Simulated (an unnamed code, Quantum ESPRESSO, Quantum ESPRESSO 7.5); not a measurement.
## Zr(0001), 4 layers, one monolayer of S on fcc sites against a metal electrode

Wanted: the capacitance of Zr(0001), 4 layers, one monolayer of S on fcc sites by the effective screening medium.

Calculated with Quantum ESPRESSO 7.5; plane-wave DFT, PBE, GBRV ultrasoft pseudopotentials (geometry by the unnamed code with PAW datasets; geometry under PBE).

**1. Set-up**

The cell holds 5 atoms: 4 Zr and 1 S. Its edges and angles: a = 3.230 Å, b = 3.230 Å, c = 25.718 Å, α = 90.0°, β = 90.0°, γ = 60.0°. It derives from Zr. Vacuum lies along c.

**2. Relaxation with the unnamed code**

A relaxation in the unnamed code fixes the structure of this slab for the runs on it.

Input file input.yaml:

```yaml
crystal:
  lattice:
    - [3.23, 0.0, 0.0]
    - [1.615, 2.7972620542, 0.0]
    - [0.0, 0.0, 25.718085]
  atoms:
    - { symbol: Zr, position: [0.6666666667, 0.6666666667, 0.3032885225] }
    - { symbol: Zr, position: [0.0, 0.0, 0.4033229924] }
    - { symbol: Zr, position: [0.6666666667, 0.6666666667, 0.5033574623] }
    - { symbol: Zr, position: [0.0, 0.0, 0.6033919322] }
    - { symbol: S, position: [0.3333333333, 0.3333333333, 0.6846043529] }
kpoints:
  mp_grid: { grid: [12, 12, 1] }
hamiltonian:
  xc: pbe
scf:
  occupations: { method: fermi_dirac, width: 0.1 }
  convergence: { dr2_threshold: 1.0e-08 }
efield:
  axis: 3
  dipole_correction: true
  ramp_position: 0.97
  ramp_width: 0.04
relax:
  f_tol: 0.01
  constraints: [{ sites: [0, 1] }]
output:
  write_potential: true
  write_density: true
  volumetric_format: npy
```

Started as:

```console
> dft run input.yaml --threads 4 --pin off --max-ram 8192MiB --backend cpu --events-out ev --progress --plain --runs-dir out
```

Numbers of over 12 decimals in the logs are rounded to 6 here.

Output:

```text
Engine: dft, aarch64-unknown-linux-gnu
Pseudopotentials: kind: paw
Pseudopotential: Zr, paw, valence charge 12, recommended cutoff 420 eV (normal), Zr.paw
Pseudopotential: S, paw, valence charge 6, recommended cutoff 420 eV (normal), S.paw
Functional definition: PBE
  parameter kappa = 0.804
  parameter beta = 0.066725
  exchange = pbe_x(kappa = kappa, mu = beta*pi^2/3)
  correlation = pbe_c(beta = beta)
Crystal: 5 atoms, lattice volume = 232.367 Å³
Basis set: ecut = 420 eV, 4609 PW (Γ), exchange–correlation on 48×48×360 points (8 copies of the dense FFT grid, shifted against one another)
Bands: 33, of which v1, the nominal top of the filled ones, is band 27 counted from 1 (26 counted from 0)
Symmetry: 6 space group operations
Space group: P3m1 (ITA 156), of the structure as read, at distance tolerance 6.1e-5 Å
k-points: 19 of 144 (time reversal used)
Non-local potential: Zr, projectors of the file, l = 0: 3, l = 1: 2, l = 2: 2, l = 3: 2
Non-local potential: S, projectors of the file, l = 0: 2, l = 1: 2, l = 2: 2
PAW form: soft (Blöchl's): semilocal exchange-correlation on the pseudo side does not see the compensation charge
PAW one-centre angular grid: Zr, 590 points (default); XC on 64 Gauss nodes
PAW one-centre angular grid: S, 110 points (default); XC on 64 Gauss nodes
Initial density: superposition of atomic densities (neutral atoms: chi_scale 0, normalization atom), corrected by the library's trained network
Initial wavefunctions: pseudopotential atomic-orbital guess
Functional: x = pbe(κ = 0.804, μ = 0.219515), c = pbe(β = 0.066725)
SCF iter   1: F=—  HF=-17637.529330 eV  |F-HF|=—  |Δ(HF+E_count)|=         —  Δρ=1.01e-2  dr2=1.19e1  ethr=1.77e-3  p=-0.115 e·Å  D=-8.92e-2 V/Å  ΔV_dip=2.29 eV  dr2_dipole=7.13e0  V_vac-E_F(+/−)=6.23/3.94 eV  ⟨swp⟩=7.7  Hψ=2923  notcnv=0
efield: sawtooth ramp at fractional position 0.9700 (set: `efield.ramp_position`, or a place that a band, a saddle search or an elastic batch's reference lends), width 0.0400; the density the first Hamiltonian is built on has a dipole p = -0.115 e·Å; the dipole correction subtracts the counter field D = -8.92e-2 V/Å, which shifts the + side's vacuum level by +2.29 eV against the − side's; the planar-averaged density in the ramp window peaks in size at 5.7e-5 e/Å³
preconditioner: auto → LDOS  [metal: Δε(μ)=0.007 eV  Ē_g=3.471 eV  σ=0.100 eV  W_gap=0.02  n_scr=16 (ndim 8)  ℏωp=11.4 eV  f_vac=0.467  D(μ)=7.18/eV (n_scr^D=60)  β→1.0]
SCF iter   2: F=—  HF=-17637.418474 eV  |F-HF|=—  |Δ(HF+E_count)|=   1.11e-1  Δρ=1.63e-3  dr2=4.65e-2  ethr=1.77e-3  p=-0.104 e·Å  D=-8.11e-2 V/Å  ΔV_dip=2.08 eV  dr2_dipole=3.49e-2  V_vac-E_F(+/−)=6.25/4.17 eV  ⟨swp⟩=1.2  Hψ=782  notcnv=0
SCF iter   3: F=—  HF=-17637.418742 eV  |F-HF|=—  |Δ(HF+E_count)|=   2.68e-4  Δρ=7.93e-4  dr2=7.68e-3  ethr=8.61e-5  p=-0.097 e·Å  D=-7.58e-2 V/Å  ΔV_dip=1.95 eV  dr2_dipole=1.96e-4  V_vac-E_F(+/−)=6.15/4.20 eV  ⟨swp⟩=2.4  Hψ=913  notcnv=0
SCF iter   4: F=—  HF=-17637.418201 eV  |F-HF|=—  |Δ(HF+E_count)|=   5.41e-4  Δρ=2.09e-4  dr2=3.01e-4  ethr=1.42e-5  p=-0.100 e·Å  D=-7.81e-2 V/Å  ΔV_dip=2.01 eV  dr2_dipole=1.52e-4  V_vac-E_F(+/−)=6.20/4.19 eV  ⟨swp⟩=2.4  Hψ=972  notcnv=0
SCF iter   5: F=—  HF=-17637.418206 eV  |F-HF|=—  |Δ(HF+E_count)|=   4.87e-6  Δρ=6.95e-5  dr2=3.32e-5  ethr=5.56e-7  p=-0.099 e·Å  D=-7.74e-2 V/Å  ΔV_dip=1.99 eV  dr2_dipole=3.68e-6  V_vac-E_F(+/−)=6.18/4.19 eV  ⟨swp⟩=2.2  Hψ=879  notcnv=0
SCF iter   6: F=—  HF=-17637.418202 eV  |F-HF|=—  |Δ(HF+E_count)|=   4.63e-6  Δρ=2.09e-5  dr2=1.43e-6  ethr=6.16e-8  p=-0.100 e·Å  D=-7.76e-2 V/Å  ΔV_dip=2.00 eV  dr2_dipole=7.21e-8  V_vac-E_F(+/−)=6.19/4.19 eV  ⟨swp⟩=2.4  Hψ=869  notcnv=0
SCF iter   7: F=—  HF=-17637.418068 eV  |F-HF|=—  |Δ(HF+E_count)|=   1.34e-4  Δρ=6.39e-6  dr2=2.07e-7  ethr=2.65e-9  p=-0.100 e·Å  D=-7.76e-2 V/Å  ΔV_dip=2.00 eV  dr2_dipole=3.76e-8  V_vac-E_F(+/−)=6.19/4.19 eV  ⟨swp⟩=2.9  Hψ=1243  notcnv=0
SCF iter   8: F=—  HF=-17637.418068 eV  |F-HF|=—  |Δ(HF+E_count)|=   1.28e-7  Δρ=2.24e-6  dr2=2.48e-8  ethr=3.83e-10  p=-0.100 e·Å  D=-7.76e-2 V/Å  ΔV_dip=2.00 eV  dr2_dipole=9.54e-9  V_vac-E_F(+/−)=6.19/4.19 eV  ⟨swp⟩=2.6  Hψ=1126  notcnv=0
SCF iter   9: F=-17637.418068 eV  HF=-17637.418068 eV  |F-HF|=5.78e-9  |Δ(HF+E_count)|=   3.93e-8  Δρ=7.15e-7  dr2=2.07e-9  ethr=1.85e-11  p=-0.100 e·Å  D=-7.76e-2 V/Å  ΔV_dip=2.00 eV  dr2_dipole=1.16e-10  V_vac-E_F(+/−)=6.19/4.19 eV  ⟨swp⟩=9.3  Hψ=4471  notcnv=0
SCF 1 converged in 9 iterations: F = -17637.418068 eV  dr2 = 2.07e-9
  greatest PAW one-centre occupation: 0.996 electrons in one spin orbital (limit 2), on the Zr atom at site 0 (counted from 0), in its partial waves of l = 0
relax step   1: F+E_penalty+E_count = -17637.41806805 eV  Δ(F+E_penalty+E_count) = +0.000e0 eV  max|allowed force component| = 2.215e0 eV/Å  Δτ_max = 0.0000 Å  (9 SCF iters, accepted)
Initial density: handed on by an earlier stage of this run
Initial wavefunctions: those handed on with the density
SCF iter   1: F=—  HF=-17638.262499 eV  |F-HF|=—  |Δ(HF+E_count)|=         —  Δρ=1.06e-2  dr2=4.45e0  ethr=3.10e-3  p=-0.100 e·Å  D=-7.76e-2 V/Å  ΔV_dip=2.00 eV  dr2_dipole=1.39e0  V_vac-E_F(+/−)=6.22/4.22 eV  ⟨swp⟩=5.6  Hψ=1799  notcnv=0
efield: sawtooth ramp at fractional position 0.9700 (set: `efield.ramp_position`, or a place that a band, a saddle search or an elastic batch's reference lends), width 0.0400; the density the first Hamiltonian is built on has a dipole p = -0.100 e·Å; the dipole correction subtracts the counter field D = -7.76e-2 V/Å, which shifts the + side's vacuum level by +2.00 eV against the − side's; the planar-averaged density in the ramp window peaks in size at 7.7e-7 e/Å³
preconditioner: auto → LDOS  [metal: Δε(μ)=0.103 eV  Ē_g=3.859 eV  σ=0.100 eV  W_gap=0.25  n_scr=16 (ndim 8)  ℏωp=11.4 eV  f_vac=0.474  D(μ)=5.62/eV (n_scr^D=16)  β→1.0]
SCF iter   2: F=—  HF=-17638.140963 eV  |F-HF|=—  |Δ(HF+E_count)|=   1.22e-1  Δρ=7.83e-3  dr2=1.42e0  ethr=3.10e-3  p=-0.081 e·Å  D=-6.35e-2 V/Å  ΔV_dip=1.63 eV  dr2_dipole=5.28e-1  V_vac-E_F(+/−)=5.79/4.16 eV  ⟨swp⟩=2.2  Hψ=1087  notcnv=0
SCF iter   3: F=—  HF=-17638.073563 eV  |F-HF|=—  |Δ(HF+E_count)|=   6.74e-2  Δρ=1.78e-3  dr2=4.91e-2  ethr=2.63e-3  p=-0.092 e·Å  D=-7.13e-2 V/Å  ΔV_dip=1.83 eV  dr2_dipole=1.45e-2  V_vac-E_F(+/−)=6.03/4.20 eV  ⟨swp⟩=2.0  Hψ=872  notcnv=0
SCF iter   4: F=—  HF=-17638.069583 eV  |F-HF|=—  |Δ(HF+E_count)|=   3.98e-3  Δρ=5.48e-4  dr2=1.16e-3  ethr=9.09e-5  p=-0.090 e·Å  D=-7.03e-2 V/Å  ΔV_dip=1.81 eV  dr2_dipole=4.45e-7  V_vac-E_F(+/−)=6.00/4.19 eV  ⟨swp⟩=2.1  Hψ=846  notcnv=0
[...]
SCF iter   8: F=—  HF=-17638.003416 eV  |F-HF|=—  |Δ(HF+E_count)|=   1.35e-4  Δρ=8.14e-6  dr2=4.65e-7  ethr=4.46e-9  p=-0.056 e·Å  D=-4.36e-2 V/Å  ΔV_dip=1.12 eV  dr2_dipole=1.67e-7  V_vac-E_F(+/−)=5.32/4.20 eV  ⟨swp⟩=2.5  Hψ=1100  notcnv=0
SCF iter   9: F=—  HF=-17638.003417 eV  |F-HF|=—  |Δ(HF+E_count)|=   2.76e-7  Δρ=1.95e-6  dr2=1.28e-8  ethr=8.62e-10  p=-0.056 e·Å  D=-4.36e-2 V/Å  ΔV_dip=1.12 eV  dr2_dipole=1.39e-11  V_vac-E_F(+/−)=5.32/4.20 eV  ⟨swp⟩=2.3  Hψ=949  notcnv=0
SCF iter  10: F=-17638.003417 eV  HF=-17638.003417 eV  |F-HF|=7.24e-9  |Δ(HF+E_count)|=   4.07e-8  Δρ=6.20e-7  dr2=1.42e-9  ethr=1.85e-11  p=-0.056 e·Å  D=-4.36e-2 V/Å  ΔV_dip=1.12 eV  dr2_dipole=1.87e-11  V_vac-E_F(+/−)=5.32/4.20 eV  ⟨swp⟩=9.6  Hψ=4487  notcnv=0
SCF 3 converged in 10 iterations: F = -17638.003417 eV  dr2 = 1.42e-9
relax step   3: F+E_penalty+E_count = -17638.00341658 eV  Δ(F+E_penalty+E_count) = +6.608e-2 eV  max|allowed force component| = 1.986e0 eV/Å  Δτ_max = 0.1945 Å  (10 SCF iters, rejected (line search))
[...]
relax step   4: F+E_penalty+E_count = -17638.13773470 eV  Δ(F+E_penalty+E_count) = -6.824e-2 eV  max|allowed force component| = 1.383e-1 eV/Å  Δτ_max = 0.0938 Å  (9 SCF iters, accepted)
iter 1 solved again at ethr=3.60e-4 eV; its pass at ethr=3.10e-3 eV (dr2=1.94e-1 eV) is discarded
SCF iter   1: F=—  HF=-17638.150196 eV  |F-HF|=—  |Δ(HF+E_count)|=         —  Δρ=3.16e-3  dr2=2.35e-1  ethr=3.60e-4  p=-0.078 e·Å  D=-6.04e-2 V/Å  ΔV_dip=1.55 eV  dr2_dipole=2.51e-2  V_vac-E_F(+/−)=5.78/4.23 eV  ⟨swp⟩=1.0  Hψ=2128  notcnv=0
efield: sawtooth ramp at fractional position 0.9700 (set: `efield.ramp_position`, or a place that a band, a saddle search or an elastic batch's reference lends), width 0.0400; the density the first Hamiltonian is built on has a dipole p = -0.078 e·Å; the dipole correction subtracts the counter field D = -6.04e-2 V/Å, which shifts the + side's vacuum level by +1.55 eV against the − side's; the planar-averaged density in the ramp window peaks in size at 7.3e-7 e/Å³
eigensolver tolerance schedule calibrated: the retry pair's looser diagonalisation under-reported the residual by θ = 0.17 (0.19/decade); ethr = c·dr2/N_el runs at the constant in force after the calibration composes with the one it found (an armed cap, an earlier calibration), c = 2.9e-2
preconditioner: auto → LDOS  [metal: Δε(μ)=0.036 eV  Ē_g=3.773 eV  σ=0.100 eV  W_gap=0.09  n_scr=16 (ndim 8)  ℏωp=11.4 eV  f_vac=0.482  D(μ)=6.67/eV (n_scr^D=36)  β→1.0]
SCF iter   2: F=—  HF=-17638.142390 eV  |F-HF|=—  |Δ(HF+E_count)|=   7.81e-3  Δρ=1.11e-3  dr2=1.57e-2  ethr=1.26e-4  p=-0.080 e·Å  D=-6.23e-2 V/Å  ΔV_dip=1.60 eV  dr2_dipole=7.17e-3  V_vac-E_F(+/−)=5.80/4.19 eV  ⟨swp⟩=2.0  Hψ=782  notcnv=0
SCF iter   3: F=—  HF=-17638.141845 eV  |F-HF|=—  |Δ(HF+E_count)|=   5.46e-4  Δρ=3.72e-4  dr2=1.34e-3  ethr=8.45e-6  p=-0.079 e·Å  D=-6.18e-2 V/Å  ΔV_dip=1.59 eV  dr2_dipole=3.38e-5  V_vac-E_F(+/−)=5.79/4.20 eV  ⟨swp⟩=2.8  Hψ=1033  notcnv=0
SCF iter   4: F=—  HF=-17638.141734 eV  |F-HF|=—  |Δ(HF+E_count)|=   1.11e-4  Δρ=1.22e-4  dr2=1.20e-4  ethr=7.21e-7  p=-0.079 e·Å  D=-6.15e-2 V/Å  ΔV_dip=1.58 eV  dr2_dipole=5.72e-6  V_vac-E_F(+/−)=5.78/4.20 eV  ⟨swp⟩=2.4  Hψ=1051  notcnv=0
SCF iter   5: F=—  HF=-17638.141716 eV  |F-HF|=—  |Δ(HF+E_count)|=   1.76e-5  Δρ=4.19e-5  dr2=1.21e-5  ethr=6.44e-8  p=-0.079 e·Å  D=-6.15e-2 V/Å  ΔV_dip=1.58 eV  dr2_dipole=1.28e-6  V_vac-E_F(+/−)=5.78/4.20 eV  ⟨swp⟩=2.8  Hψ=1144  notcnv=0
SCF iter   6: F=—  HF=-17638.141582 eV  |F-HF|=—  |Δ(HF+E_count)|=   1.34e-4  Δρ=2.04e-5  dr2=5.97e-6  ethr=6.51e-9  p=-0.079 e·Å  D=-6.14e-2 V/Å  ΔV_dip=1.58 eV  dr2_dipole=1.41e-6  V_vac-E_F(+/−)=5.78/4.20 eV  ⟨swp⟩=2.7  Hψ=1271  notcnv=0
SCF iter   7: F=—  HF=-17638.141582 eV  |F-HF|=—  |Δ(HF+E_count)|=   3.67e-7  Δρ=6.64e-6  dr2=4.68e-7  ethr=3.21e-9  p=-0.079 e·Å  D=-6.14e-2 V/Å  ΔV_dip=1.58 eV  dr2_dipole=1.80e-8  V_vac-E_F(+/−)=5.78/4.20 eV  ⟨swp⟩=2.3  Hψ=956  notcnv=0
SCF iter   8: F=-17638.141582 eV  HF=-17638.141582 eV  |F-HF|=3.15e-8  |Δ(HF+E_count)|=   8.16e-8  Δρ=1.88e-6  dr2=9.55e-9  ethr=5.38e-12  p=-0.079 e·Å  D=-6.14e-2 V/Å  ΔV_dip=1.58 eV  dr2_dipole=8.55e-11  V_vac-E_F(+/−)=5.78/4.20 eV  ⟨swp⟩=8.3  Hψ=5157  notcnv=0
SCF 5 converged in 8 iterations: F = -17638.141582 eV  dr2 = 9.55e-9
relax step   5: F+E_penalty+E_count = -17638.14158220 eV  Δ(F+E_penalty+E_count) = -3.847e-3 eV  max|allowed force component| = 8.414e-3 eV/Å  Δτ_max = 0.0659 Å  (8 SCF iters, accepted)
NSCF: frozen V_eff on 19 k-points
the band table was solved once a step of the walk had ended and its energy, with any forces and stress, was formed, with the checks that follow a solve (2861 applications of the Hamiltonian). They found nothing against the state; the energy, forces and stress were not computed again (output.eigenvalues in the input reference)
WARN: The input density's exchange-correlation potential varies sharply where the density is thin. Do not read a vacuum level from v_tot or v_xc, or from such a field of the output density. On a cell that repeats whose density bears no net charge and no dipole along the vacuum's axis use v_es (v_loc + v_h of the components); under efield.dipole_correction with no amplitude use v_es + v_field, which holds any external [...]
SCF converged after 8 iterations
Free energy (F): -17638.141582 eV
Harris-Foulkes:  -17638.141582 eV  (|F-HF|=3.15e-8)
Internal energy: -17637.924892 eV  (E = F + TS)
E sigma→0 (E₀):  -17638.033237 eV
Entropy (-TS):   -0.216690 eV (-43.338 meV/atom)
Fermi energy:    3.494287 eV
Dipole field:    D = -0.061400 V/Å  (p = -0.078846 e·Å, saw-weighted, corrected)
Work function:   Φ+ = 5.7766 eV   Φ− = 4.1975 eV
Levels:          The Fermi level and band energies are counted from a zero that moves with the ramp; work functions are not
--- Per-component energies (eV) ---
  E_band       = -901.500507
  E_kinetic    = 1439.652290
  E_local      = -41407.659074  (includes V_loc(G=0)·N_el)
  E_nonlocal   = 350.512225
  E_hartree    = 19947.161719
  E_xc         = -743.152727
  E_vxc        = -850.301467  (∫ρ·V_xc dr)
  E_paw        = -12416.782441  (= ΣΔE_a)
  E_vpaw       = -327.086487  (= ΣTr[D̂ρ^β])
  E_aug_tail   = 0.000099  (compensation charges beyond the density's cutoff)
  E_efield     = 0.002421  (sawtooth field / dipole correction)
  E_vefield    = -0.944518  (∫n·V_field dr)
  E_ewald      = 15192.340596
  E_smearing   = -0.216690  (= −TS)
  E_closure    = 0.000000  (closes the sum)
  Σ components = -17638.141582   (vs F -17638.141582, Δ=0.00e0)
--- Forces (eV/Å), atoms counted from 1 ---
  atom   1  Zr     0.00000000    -0.00000000     0.47126958
  atom   2  Zr    -0.00000000     0.00000000    -0.45726271
  atom   3  Zr     0.00000000    -0.00000000    -0.00821681
  atom   4  Zr    -0.00000000     0.00000000     0.00259805
  atom   5  S      0.00000000    -0.00000000    -0.00841398
  max |Σ_I F_I| component: 2.59e-5 eV/Å
--- Band table (eV; the first three rows and the last of 19) ---
  k-point 0: bands = [... 23 lower, 3.0059, 3.4188, 4.0059, 4.2395, 4.3763, 4.3763, 4.4683, 4.4683, ... 2 higher]
  k-point 1: bands = [... 23 lower, 3.1342, 3.3611, 3.8829, 4.0015, 4.1365, 4.3502, 4.5344, 4.6152, ... 2 higher]
  k-point 2: bands = [... 23 lower, 2.9156, 3.1296, 3.4076, 3.6328, 3.9157, 4.0924, 4.5014, 4.7715, ... 2 higher]
  k-point 18: bands = [... 23 lower, 2.3085, 2.5414, 2.7498, 3.2594, 3.5724, 3.6248, 3.6337, 3.7943, ... 2 higher]
--- Relaxed structure (5 steps of the walk, 4 accepted, 0 SCFs on fresh bases) ---
  F+E_penalty+E_count = -17638.14158220 eV   max|allowed force component| = 8.414e-3 eV/Å
  atoms:
    - { symbol: Zr, position: [0.666667, 0.666667, 0.3032885225] }
    - { symbol: Zr, position: [-1.850371707762447e-17, -1.8503717077624468e-17, 0.4033229924] }
    - { symbol: Zr, position: [0.666667, 0.666667, 0.505333] }
    - { symbol: Zr, position: [-1.4407254578593503e-17, -1.71216920896449e-17, 0.607454] }
    - { symbol: S, position: [0.333333, 0.333333, 0.671002] }
```

Run time: 14 s. Hardware: 4 threads of Arm Neoverse V2, shared host; peak memory 0.56 GiB.

The steps of the relaxation:

| step | energy less that of the first step (eV) | largest force component (eV/Å) |
| --- | --- | --- |
| 1 | 0.0000 | 2.2149 |
| 2 | -0.6514 | 1.2451 |
| 3 | -0.5853 | 1.9864 |
| 4 | -0.7197 | 0.1383 |
| 5 | -0.7235 | 0.0084 |

Relaxation step 3 was tried and not accepted.

Forces are held to the 6 operations that the run works with; a distortion that breaks them can't arise in this run.

The atoms that moved most (Å):

| atom | dx | dy | dz | length |
| --- | --- | --- | --- | --- |
| S5 | 0.000 | 0.000 | -0.350 | 0.350 |
| Zr4 | 0.000 | 0.000 | 0.104 | 0.104 |
| Zr3 | 0.000 | 0.000 | 0.051 | 0.051 |

Final coordinates:

```xyz
5
Lattice="3.2300 0.0000 0.0000 1.6150 2.7973 0.0000 0.0000 0.0000 25.7181" Properties=species:S:1:pos:R:3
Zr    3.2300    1.8648    7.8000
Zr    0.0000    0.0000   10.3727
Zr    3.2300    1.8648   12.9962
Zr    0.0000    0.0000   15.6225
S     1.6150    0.9324   17.2569
```

The relaxation lowers the energy by 145 meV an atom. Held were the atoms numbered 1 and 2; the forces quoted are those on the free ones.

Read from the output:

| Property | Result |
| --- | --- |
| free energy | -17638.1416 eV |
| energy at zero smearing | -17638.0332 eV |
| smearing term TS | 0.2167 eV |
| Fermi energy | 3.494 eV |
| symmetry operations | 6 |
| work function of the upper face | 5.777 eV |
| work function of the lower face | 4.198 eV |
| dipole along the normal | -0.07885 e·Å |

(Continued in part 2 of 6.)

[Logs are printed without paths, hosts, clocks, repeated set-up lines and the standing remarks that a program may print on its own settings, such as how far it seeks lower states.]

[Hosts, paths, dates, database ids (printed as entryN), source tags and the programs' standing remarks are cut or masked in the printed files.]

[Maps of the electrostatic potential energy from the unnamed code leave out the sawtooth potential of an applied field or a dipole correction, so their vacuum need not be flat; planar profiles and work functions include it.]
